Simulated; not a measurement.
# TeAs3: from a trial structure to a relaxed crystal

Level of theory: DFT PBE, scalar-relativistic, plane waves, PAW. Cutoff 420 eV, Γ-centred k mesh, Gaussian smearing, no spin polarisation in the final step.

The start puts TeAs3 on the ReO3 structure type (Pm-3m, No. 221), with Te in place of Re, As in place of O, at a guessed volume.

```yaml
crystal:
  lattice:
    - [4.93757, 0.00000, 0.00000]
    - [0.00000, 4.93757, 0.00000]
    - [0.00000, 0.00000, 4.93757]
  atoms:
    - { symbol: Te, position: [0.00000, 0.00000, 0.00000] }
    - { symbol: As, position: [0.50000, 0.00000, 0.00000] }
    - { symbol: As, position: [0.00000, 0.50000, 0.00000] }
    - { symbol: As, position: [0.00000, 0.00000, 0.50000] }
```

Steps on the 4×4×4 mesh (4 atoms). 5 of 5 steps are shown, and the free energy counts from the last. Trial steps that were taken back and renewals of the plane-wave basis can be among the rows.

```csv
step,ΔF (meV/atom),V (Å³/atom),P (GPa)
1,379.7,30.09,14.97
2,88.3,34.71,5.96
3,7.5,38.63,1.10
4,3.6,39.63,0.19
5,0.0,39.63,0.36
```

A final relaxation ran on a 10×10×10 mesh. The relaxed crystal, Pm-3m (No. 221):

Space group Pm-3m (No. 221). a = 5.429 Å, b = 5.429 Å, c = 5.429 Å, α = 90.00°, β = 90.00°, γ = 90.00°
```
atom site symmetry x y z
  Te    1a m-3m  0.0000  0.0000  0.0000
  As    3d    4/mm.m  0.5000  0.0000  0.0000
```

```
Volume per atom          : 40.01 Å³
Density                  : 3.66 g/cm³
Energy over the elements : 1.32 eV/atom
Gap on the 10×10×10 mesh : 0 eV (a metal)
```

The zero of energy is the elements' standard structures at the same level; no fitted shifts are applied.

The final run used a 10×10×10 mesh on its 4-atom cell and 0.10 eV smearing. The k mesh leaves about 4 meV/atom of noise in metals. Spin–orbit coupling is left out.

Symmetry constrained the relaxation, so the result can be a saddle point.

Cost: 3 runs of about 1.3 core-minutes in all, on Arm Neoverse V1 (shared hosts).